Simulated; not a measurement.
Method: DFT PBE, scalar-relativistic, plane waves, PAW. All cells share a 420 eV cutoff and Γ-centred k meshes spaced at most about 0.3 Å⁻¹ (about 0.25 or finer for metals, 2π included). Spin is collinear in cells that carry moments; the others ran without spin or lost their moments.

These are static total energies at zero pressure.

Question: Order these relaxed structures of Li₂HRh₂ by energy, lowest first, with the energy over the lowest of them.
1.
(parallel moments up to 0.3 μB)
```
Li H Rh
1.0
     2.65875   -4.05430    0.00000
     2.65875    4.05430    0.00000
     0.00000    0.00000    2.66406
Li H Rh
2 1 2
Direct
  0.25017 0.74983 0.00000
  0.74983 0.25017 0.00000
  0.50000 0.50000 0.00000
  0.75973 0.75973 0.50000
  0.24027 0.24027 0.50000
```

2.
(no moments)
```
Li H Rh
1.0
     5.19113    0.00000    0.00000
     0.00000    5.19113    0.00000
     0.00000    0.00000    4.41848
Li H Rh
4 2 4
Cartesian
  0.8495 3.4451 2.2092
  4.3416 1.7460 2.2092
  1.7460 0.8495 2.2092
  3.4451 4.3416 2.2092
  2.5956 2.5956 0.0000
  0.0000 0.0000 0.0000
  3.5295 0.9339 0.0000
  1.6617 4.2572 0.0000
  4.2572 3.5295 0.0000
  0.9339 1.6617 0.0000
```

Answer: 2 (0 meV/atom), 1 (15 meV/atom). Forms: cell 2 P4/mbm; cell 1 Cmmm. Counting Li or Rh atoms around H (for each partner element, those within 1.25 times its shortest distance or 1.15 times the sum of covalent radii, where it is the nearest in units of that sum or under 1.3; a plus sign parts groups by distance over the sum of covalent radii): cell 2 has H 4; cell 1 has H 4+2. Both come from invented guesses. The lowest form computed isn't among them: it has space group P-3m1 (No. 164), 11.4 Å³/atom and lies 32 meV/atom below the best shown.

The k mesh leaves some 4 meV/atom of noise in the energy of each metallic cell. With hydrogen, zero-point motion can shift such differences by 10 meV/atom or more. Another magnetic order may lie lower. Cells relaxed within their symmetry can be saddle points. Some candidate types were left out of the draw beforehand, so a known form may be missing.
